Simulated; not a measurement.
Relaxing YbSe in the rocksalt type

First guess:

```xyz
2
Lattice="0.0000 2.8266 2.8266 2.8266 0.0000 2.8266 2.8266 2.8266 0.0000" Properties=species:S:1:pos:R:3 pbc="T T T"
Yb    0.0000    0.0000    0.0000
Se    2.8266    2.8266    2.8266
```

Level of theory: DFT, PBE, PAW with the program's default frozen-core files, scalar-relativistic.

Cell and atoms relax within the symmetry of the start on a 13×13×13 k mesh with 0.08 eV Fermi–Dirac smearing.

The start is built from a prototype, known or not as a phase of this compound; the cutoff is 420 eV.

Where the f shell is localised, expect the real compound to differ from this run without U.

Spin–orbit coupling is left out, though it moves levels of the heavy atoms by tenths of an eV or more.

What is the pressure of the first guess?

6.73 GPa.

What does it relax to?

a = 5.853 Å, b = 5.853 Å, c = 5.853 Å, α = 90.00°, β = 90.00°, γ = 90.00° (conventional cell), 25.07 Å³ per atom:
```
CELL_PARAMETERS angstrom
0.00000 2.92673 2.92673
2.92673 0.00000 2.92673
2.92673 2.92673 0.00000
ATOMIC_POSITIONS crystal
Yb 0.00000 0.00000 0.00000
Se 0.50000 0.50000 0.50000
```

How much energy does the relaxation release?

48 meV/atom.

Cost: the run behind this (2 atoms in its input) took 31 s of wall time on one thread of Intel Xeon Platinum 8259CL (Skylake/Cascade Lake), with a peak memory of 0.66 GiB. Launch command: `dft run input.yaml --threads 1 --pin off --max-ram 2048MiB --backend cpu --events-out ev --progress --plain --runs-dir out`. The host was shared with other jobs. The program was a development build.
